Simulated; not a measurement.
# YP (WC-type structure)

Computed with an electronic-structure code (plane waves, PAW, 420 eV cutoff): PBE, scalar-relativistic, no spin polarisation, 10×10×10 k-mesh, Gaussian smearing of 0.05 eV; PAW files: the program's generated set soft_2.

```yaml
crystal:
  lattice:
    - [3.90833, 0.00000, 0.00000]
    - [-1.95417, 3.38472, 0.00000]
    - [0.00000, 0.00000, 3.56121]
  atoms:
    - { symbol: Y, position: [0.00000, 0.00000, 0.00000] }
    - { symbol: P, position: [0.66667, 0.33333, 0.50000] }
```

This is a trial structure; measured cells of the compound in the Crystallography Open Database are in space group Fm-3m (rock salt).

The run above is the reference. The same cell was run again with other input settings; several of them aren't fit for production, so the rows show the settings' effect and aren't properties of the material.

| keys changed | outcome | ΔE (meV/atom) | P (GPa) | gap on the mesh (eV) | cell moment (μB) | largest force component (eV/Å) | SCF iterations | rough core-seconds | new warnings |
| --- | --- | --- | --- | --- | --- | --- | --- | --- | --- |
| none (reference) | converged | 0.0 | 0.0 | metal | – | 0.000 | – | – | – |
| kpoints.mp_grid.grid: [10, 10, 10] → [8, 8, 8]; crystal.symmetry: {"detect": false} | converged | 1.6 | 0.0 | metal | – | 0.000 | 6 | 11 | – |
| basis.ecutrho_ratio: 4 → 6; hamiltonian.hubbard: {"sites": [{"species": "Y", "l": "d", "u_eff": 3.0}], "double_counting": "amf"}; hamiltonian.pseudopotentials: {"kind": "nc", "accuracy": "standard"} | converged | – | -0.1 | metal | – | 0.000 | 7 | 4 | cutoff below recommended; filled band counts differ across k points |
| scf.eigensolver.kind: "davidson" | converged | 0.0 | 0.0 | metal | – | 0.000 | 6 | 4 | – |
| scf.algorithm: "density_mixing" | converged | 0.0 | 0.0 | metal | – | 0.000 | 7 | 4 | – |

These changes also left energy (to 0.1 meV/atom), pressure, gap, moment and forces as in the reference: scf.occupations.method: "gaussian" → "methfessel_paxton"; scf.occupations.width: 0.05 → 0.005; scf.initial_density.chi_scale: 0.0; basis.ecutrho_ratio: 4 → 6.

ΔE is the energy with the smearing extrapolated to zero. It is left out where the change alters the Hamiltonian or the spin treatment. The varied runs start from atomic densities (corrected by the program's trained start where that serves), with the default search for lower states unless a row changes it.

Task: What happens with these changes: basis.xc_grid: 1; kpoints.mp_grid.grid: [10, 10, 10] → [5, 5, 5]?

Result: outcome converged, ΔE (meV/atom) 17.6, P (GPa) 0.2, gap on the mesh (eV) 0.04, largest force component (eV/Å) 0.000, SCF iterations 6, rough core-seconds 0.9.

Task: What happens with these changes: kpoints.mp_grid.grid: [10, 10, 10] → [5, 5, 5]; scf.mixing.algorithm: "anderson"; scf.mixing.beta: 0.9?

Result: outcome converged, ΔE (meV/atom) 17.6, P (GPa) 0.2, gap on the mesh (eV) 0.04, largest force component (eV/Å) 0.000, SCF iterations 6, rough core-seconds 1.4.

Changing scf.eigensolver.kind only steers the path to self-consistency, so the energy stays within 0.5 meV/atom.

Changing scf.algorithm only steers the path to self-consistency, so the energy stays within 0.5 meV/atom.

Other pseudopotential files need their own cutoff; where it is too low, pressure and moments show the cutoff and not the files.

Hardware for the timed runs behind this: 2 threads of Arm Neoverse V2. The hosts were shared with other jobs. The program was a development build.
